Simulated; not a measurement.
# Structure optimisation: ruthenium, beta-Sn type

All numbers below come from DFT, revPBE, plane waves (420 eV) with PAW, scalar-relativistic. (PAW data from PBE, frozen cores regenerated.)

k-point mesh 14×14×10, Fermi-Dirac smearing 0.1 eV, no spin polarisation. Cell and atoms relax.

Starting structure:

```yaml
crystal:
  lattice:
    - [-2.35335, 2.35335, 1.28493]
    - [2.35335, -2.35335, 1.28493]
    - [2.35335, 2.35335, -1.28493]
  atoms:
    - { symbol: Ru, position: [0.00000, 0.00000, 0.00000] }
    - { symbol: Ru, position: [0.75000, 0.25000, 0.50000] }
```

Q: What cell does the relaxation end in?

A: Cmcm with a = 2.740 Å, b = 8.033 Å, c = 2.716 Å; 14.95 Å³ per atom against 14.23 at the start (5.0 %).

The cell has left the beta-Sn structure type; it ends in Cmcm.

Q: How much energy does the relaxation gain?

A: 681.3 meV per atom.

The k-point mesh keeps fewer symmetry operations than the starting structure has, so the cell can leave it.

Run time: the revPBE relaxation behind this (2 atoms in its input) needed 1.7 min of wall time on 2 threads of Intel Xeon 6975P-C (Granite Rapids). The host was shared, and the program was a development build.
